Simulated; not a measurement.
**Structure relaxation of AsF3**

Theory: DFT PBE, scalar-relativistic, plane waves, PAW. Cutoff 420 eV, Γ-centred k mesh, Gaussian smearing, no spin polarisation in the final step.

The start puts AsF3 on the Cu3Au (L1_2) structure type (Pm-3m, No. 221), with As in place of Au, F in place of Cu, at a guessed volume.

```
As F
1.0
     3.92876    0.00000    0.00000
     0.00000    3.92876    0.00000
     0.00000    0.00000    3.92876
As F
1 3
Direct
  0.00000 0.00000 0.00000
  0.00000 0.50000 0.50000
  0.50000 0.00000 0.50000
  0.50000 0.50000 0.00000
```

Cell and atoms relax at zero pressure; the relaxation can't lower the symmetry of the start. After a coarse first stage the cell is made exact in the group found at 0.06 Å.

Energies over the elements count from the elements' standard structures at the same level (F₂ as a molecule), with no empirical corrections.

(1) Describe the relaxed structure.

(2) What are its volume, energy, density and gap?

Answers

(1) It keeps Pm-3m (No. 221). The result has the Cu3Au (L1_2) structure. Conventional cell: a = 3.431 Å. Around As lie 12 F at 2.43 Å; around F lie 4 As at 2.43 Å and 8 F at 2.43 Å.

Space group Pm-3m (No. 221). a = 3.431 Å, b = 3.431 Å, c = 3.431 Å, α = 90.00°, β = 90.00°, γ = 90.00°
| atom | site | symmetry | x | y | z |
| --- | --- | --- | --- | --- | --- |
| As | 1a | m-3m | 0.0000 | 0.0000 | 0.0000 |
| F | 3c | 4/mm.m | 0.0000 | 0.5000 | 0.5000 |

(2) The volume per atom is 10.09 Å³. The density is 5.43 g/cm³, the energy over the elements is -1.127 eV/atom and the gap on the 8×8×8 mesh is 1.00 eV.

The final run used a 8×8×8 mesh on its 4-atom cell and 0.02 eV smearing. A structure relaxed within its symmetry needn't be a true minimum.

Cost: 4 runs of about 0.16 core-minutes in all, on Intel Xeon 6975P-C (Granite Rapids) (shared hosts).